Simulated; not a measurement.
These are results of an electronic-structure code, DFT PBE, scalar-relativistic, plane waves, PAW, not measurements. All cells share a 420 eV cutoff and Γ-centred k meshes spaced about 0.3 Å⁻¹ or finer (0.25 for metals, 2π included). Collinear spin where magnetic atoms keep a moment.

These are static total energies at zero pressure.

Compare these two cells of MnAl2B3, each relaxed at this level.

1. (ferromagnetic moments up to 2.0 μB)

```cif
data_structure
_symmetry_space_group_name_H-M 'P-3m1'
_symmetry_Int_Tables_number 164
_cell_length_a 2.9553
_cell_length_b 2.9553
_cell_length_c 15.8065
_cell_angle_alpha 90.000
_cell_angle_beta 90.000
_cell_angle_gamma 120.000
_cell_volume 119.56
loop_
_atom_site_label
_atom_site_type_symbol
_atom_site_symmetry_multiplicity
_atom_site_Wyckoff_symbol
_atom_site_fract_x
_atom_site_fract_y
_atom_site_fract_z
_atom_site_occupancy
Mn1 Mn 2 c 0.00000 0.00000 0.69931 1
Al1 Al 2 c 0.00000 0.00000 0.89469 1
Al2 Al 2 d 0.66667 0.33333 0.57302 1
B1 B 2 d 0.66667 0.33333 0.79242 1
B2 B 2 d 0.33333 0.66667 0.79225 1
B3 B 2 d 0.33333 0.66667 0.00007 1
```

2. (ferromagnetic moments up to 1.4 μB)

```cif
data_structure
_symmetry_space_group_name_H-M 'Cmcm'
_symmetry_Int_Tables_number 63
_cell_length_a 3.2196
_cell_length_b 7.7468
_cell_length_c 8.9192
_cell_angle_alpha 90.000
_cell_angle_beta 90.000
_cell_angle_gamma 90.000
_cell_volume 222.46
loop_
_atom_site_label
_atom_site_type_symbol
_atom_site_symmetry_multiplicity
_atom_site_Wyckoff_symbol
_atom_site_fract_x
_atom_site_fract_y
_atom_site_fract_z
_atom_site_occupancy
Mn1 Mn 4 c 0.50000 0.36800 0.75000 1
Al1 Al 8 f 0.50000 0.34522 0.40900 1
B1 B 8 f 0.00000 0.44264 0.91513 1
B2 B 4 c 0.00000 0.43432 0.25000 1
```

**Question.** Which is lower in energy, and by how much?

**Answer.** They are level within the accuracy (1 meV/atom apart, with cell 1 the lower in these runs). Cell 1 has space group P-3m1 (No. 164), 10.0 Å³/atom and no gap on its mesh; cell 2 has space group Cmcm (No. 63), 9.3 Å³/atom and no gap. Counting B atoms around Al and Mn (those within 1.25 times the shortest such distance or 1.15 times the sum of covalent radii, 1.27 where that leaves under three; a plus sign parts nearer from farther groups; the shortest distance is added where it exceeds 1.18 times the sum of covalent radii; a slash parts the counts of unlike sites), cell 1 has Mn 6, Al 1+3 from 3.5 Å/12 and cell 2 has Mn 7, Al 7. Cell 1 holds B–B nets (shortest 1.71 Å); cell 2 holds B–B chains (shortest 1.75 Å). In cell 1, around Mn lie 6 B at 2.25 Å and 3 Al at 2.63 Å; around Al on its first site lie 12 B at 2.35–2.38 Å; B on its first site has 3 B at 1.71 Å, 3 Mn at 2.25 Å and 3 Al at 2.35 Å; 3 more sites not described. In cell 2, around Mn lie 7 B at 2.22–2.34 Å and 6 Al at 2.64–2.71 Å; around Al lie 7 B at 2.23–2.37 Å, 3 Mn at 2.64–2.71 Å and 3 Al at 2.72–2.84 Å; B on a site of symmetry m is surrounded by 2 B at 1.75–1.76 Å, 5 Al at 2.23–2.37 Å and 2 Mn at 2.26 Å; 1 more site not described. Both come from trial cells of a structure search, whose lowest cell (P-3m1, 10.3 Å³/atom) lies 15 meV/atom below the lower of the two.

For metals, differences of a few meV/atom aren't resolved. Another magnetic order may lie lower. Cells relaxed within their symmetry can be saddle points. Some candidate types were left out of the draw beforehand, so a known form may be missing.

Timing: 3 of the runs behind this (PBE cell relaxation; inputs of 12 atoms) took 92 s to 2.7 min of wall time each, on one thread of Intel Xeon 6975P-C (Granite Rapids). Launch command: `dft run input.yaml --threads 1 --pin off --max-ram 2560MiB --backend cpu --events-out ev --progress --plain --runs-dir out`. The hosts were shared with other jobs. The program was a development build.
